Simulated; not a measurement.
TiW₅C₆ and its competing phases

Method: DFT PBE, scalar-relativistic, plane waves, PAW. All cells share a 420 eV cutoff and Γ-centred k meshes spaced at most about 0.3 Å⁻¹ (about 0.25 or finer for metals, 2π included). No spin polarisation.

Energies over the elements count from the elements' standard structures at the same level, with no fitted energy shifts.

All energies are static (0 K, no zero-point motion). These runs have no spin–orbit coupling, which can matter for W. The reference form of C is held partly by dispersion forces, which this level lacks.

The competitors are the elements and 8 reference phases of this chemical system (from databases or known types: Ti2C, Ti3C2, Ti8C5, TiC, TiW, TiWC2, W2C, WC), relaxed at the same level; other known phases may be missing.

The candidate was reached from: Ti and W ordered on rock salt sites.

```cif
data_structure
_symmetry_space_group_name_H-M 'P-3m1'
_symmetry_Int_Tables_number 164
_cell_length_a 3.0870
_cell_length_b 3.0870
_cell_length_c 15.1719
_cell_angle_alpha 90.000
_cell_angle_beta 90.000
_cell_angle_gamma 120.000
_cell_volume 125.22
loop_
_atom_site_label
_atom_site_type_symbol
_atom_site_symmetry_multiplicity
_atom_site_Wyckoff_symbol
_atom_site_fract_x
_atom_site_fract_y
_atom_site_fract_z
_atom_site_occupancy
Ti1 Ti 1 b 0.00000 0.00000 0.50000 1
W1 W 2 d 0.33333 0.66667 0.83428 1
W2 W 2 d 0.66667 0.33333 0.66474 1
W3 W 1 a 0.00000 0.00000 0.00000 1
C1 C 2 c 0.00000 0.00000 0.75031 1
C2 C 2 d 0.33333 0.66667 0.58282 1
C3 C 2 d 0.33333 0.66667 0.08296 1
```

Q: Into what would it decompose?

A: Its formation energy is 0.063 eV/atom. The lowest competing mixture at this composition is this:

```tsv
phase	space group	source	share of atoms	ΔE_f (eV/atom)
TiC	Fm-3m (No. 225)	textbook type	0.1667	-0.831
WC	P-6m2 (No. 187)	Materials Project	0.8333	-0.145
```

The mixture lies at -0.259 eV/atom, and the candidate lies 0.32 eV/atom above it. The candidate matches no cell in the subsets of the Crystallography Open Database and the Materials Project at hand. A phase this far over the hull is unlikely to be made.
